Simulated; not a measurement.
**From a trial cell to the properties of La3InN (antiperovskite structure)**

**The experiment.** The Crystallography Open Database holds a cell as deposited of cubic La3InN (space group Pm-3m), temperature not stated (2003): a = 5.128 Å, 26.96 Å³/atom.

Method: PBE, scalar-relativistic; no spin polarisation; PAW, 420 eV, 6×6×6 k-mesh, Gaussian smearing of 0.05 eV. The datasets are the program's generated set soft_2.

The start was a prototype's sites filled with these elements; the Crystallography Open Database holds the compound in this structure.

The first cell, 1 % over the database's volume:

```yaml
crystal:
  lattice:
    - [5.14454, 0.00000, 0.00000]
    - [0.00000, 5.14454, 0.00000]
    - [0.00000, 0.00000, 5.14454]
  atoms:
    - { symbol: La, position: [0.00000, 0.50000, 0.50000] }
    - { symbol: La, position: [0.50000, 0.00000, 0.50000] }
    - { symbol: La, position: [0.50000, 0.50000, 0.00000] }
    - { symbol: In, position: [0.00000, 0.00000, 0.00000] }
    - { symbol: N, position: [0.50000, 0.50000, 0.50000] }
```

The steps in volume:

```csv
run,level,k-mesh,kind,V (Å³/atom),P (GPa),E − E(final) (meV/atom),gap on the mesh (eV)
1,PBE,6×6×6,fixed cell,27.23,-0.1,0.0,metal
2,PBE,6×6×6,fixed cell,27.12,0.2,0.0,metal
3,PBE,6×6×6,fixed cell,27.19,0.0,0.0,metal
```

The final structure (symmetry read at 0.01 Å). The structure is cubic, space group Pm-3m (No. 221). The conventional cell has a = 5.142 Å, b = 5.142 Å, c = 5.142 Å, α = 90.00°, β = 90.00°, γ = 90.00°. La (site symmetry 4/mmm) is surrounded by 2 N at 2.57 Å. Around In (site symmetry m-3m) lie 12 La at 3.64 Å. N (site symmetry m-3m) is surrounded by 6 La at 2.57 Å. (Neighbours are counted to 15 % beyond the shortest distance.)

At the final geometry the gap, band path included, is zero (metallic). The equation of state gives B0 = 65 GPa and B0′ = 3.4. Against the elements' standard states, run alike and uncorrected, the formation energy is -0.86 eV/atom. 

**Why it comes out so.**

The calculation's cell holds 51 valence electrons, an odd number. Without magnetic order each band takes two, so one stays part-filled and the crystal must be a metal. (Only strong correlation, outside this picture, could make a Mott insulator of it.)

**Comparison.** The computed cell (5.142 Å, 27.19 Å³/atom) differs from the database's by +0.8 % in volume, about +0.3 % in length. PBE usually overestimates volumes by a few per cent.

No spin–orbit coupling, a notable omission for heavy elements. Spin polarisation wasn't tried.

Cost: 11 of the runs behind this (PBE single point; inputs of 5 atoms) took 1.9 to 18 s of wall time each (median 2.4 s), on 4 threads of Intel Xeon Platinum 8259CL (Skylake/Cascade Lake). Launch command: `dft run input.yaml --threads 4 --pin off --max-ram 8192MiB --backend cpu --events-out ev --progress --plain --runs-dir out`. The hosts were shared with other jobs. The program was a development build.
